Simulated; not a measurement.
**TiSe2: the band gap up the ladder of functionals**

The task here is to estimate one member of a computed series from the others.

Program: an electronic-structure code. PAW datasets, plane waves. Spin-unpolarised throughout; all numbers are computed.

1 further run of the same task is left out (for a known fault of the program).

## The structure to begin with

The cell was relaxed beforehand with r2SCAN+rVV10.

It is trigonal, P-3m1 (No. 164); a = 3.541 Å, c = 6.091 Å in the conventional setting, 22.04 Å³ an atom. Around Ti lie 6 Se at 2.55 Å; around Se lie 3 Ti at 2.55 Å.

Structure file:

Space group P-3m1 (No. 164). a = 3.541 Å, b = 3.541 Å, c = 6.091 Å, α = 90.00°, β = 90.00°, γ = 120.00°
```tsv
atom	site	symmetry	x	y	z
Ti	1a	-3m.	0.0000	0.0000	0.0000
Se	2d	3m.	0.3333	0.6667	0.2500
```

Set-up of the first run:

Contents of input.yaml:

```yaml
crystal:
  lattice:
    - [3.5407886325, 0.0, 0.0]
    - [-1.7703943162, 3.0664129052, 0.0]
    - [0.0, 0.0, 6.0906297016]
  atoms:
    - { symbol: Ti, position: [0.0, 0.0, 0.0] }
    - { symbol: Se, position: [0.3333333333, 0.6666666667, 0.2499867402] }
    - { symbol: Se, position: [0.6666666667, 0.3333333333, 0.7500132598] }
kpoints:
  mp_grid: { grid: [12, 12, 4] }
  band_path:
    path:
      - [[0.0, 0.0, 0.0], [0.5, 8.564830116398e-17, 2.661074703763e-33], [0.3333333333333, 0.3333333333333, 2.12220042304e-18], [0.0, 0.0, 0.0], [3.60060234843e-35, -5.456880953085e-35, 0.5], [0.5, 8.619005763667e-17, 0.5], [0.3333333333333, 0.3333333333333, 0.5], [3.60060234843e-35, -5.456880953085e-35, 0.5]]
      - [[0.5, 8.619005763667e-17, 0.5], [0.5, 8.564830116398e-17, 2.661074703763e-33]]
      - [[0.3333333333333, 0.3333333333333, 0.5], [0.3333333333333, 0.3333333333333, 2.12220042304e-18]]
    npoints: 10
hamiltonian:
  xc: pbe
scf:
  occupations: { method: fermi_dirac, width: 0.02 }
  n_extra_bands: 4
output:
  forces: true
  stress: true
  eigenvalues: true
```

On the command line:

```sh
> dft run input.yaml --threads 4 --pin off --max-ram 7372MiB --backend cpu --events-out ev --progress --plain --runs-dir out
```

Among the steps run: PBE bands along the symmetry lines; r2SCAN; Single point with HSE06; PBE+SOC; Single point with LDA; HSE06+SOC.

One of the session's tables, all rows but one given; the rest of the session is left out.

```
    level  gap (eV)
      PBE     -0.58
   r2SCAN         ?
    HSE06     -0.10
  PBE+SOC     -0.58
      LDA     -0.59
HSE06+SOC     -0.33
```

**Question.** Estimate the row for r2SCAN.

**Answer.** gap (eV): -0.38. In the column «gap (eV)» it lies between PBE+SOC (-0.58) and HSE06+SOC (-0.33).

Meshes: PBE 12×12×4, r2SCAN 12×12×4, HSE06 6×6×4, PBE+SOC 12×12×4, LDA 12×12×4, HSE06+SOC 6×6×2

**Reading.** Every level leaves the bands touching or overlapping. Spin-orbit coupling changes the PBE gap by +0.00 eV; the bands overlap either way.

Limits of these values: Warnings in the runs' records: filled band counts differ across k points, stress exchange threshold loose, stress scf threshold loose.

Timing: 6 timed runs behind this (inputs of 3 atoms) took 2 s to 2.7 min of wall time each (median 8 s), on 4 threads of Intel Xeon Platinum 8375C (Ice Lake). Of these: PBE band structure, 2 s; LDA single point, 2.6 s; r2SCAN single point, 3.7 s; HSE06 single point, 60 s. The times give a sense of scale, and aren't a controlled comparison. The hosts were shared, and the program was a development build.
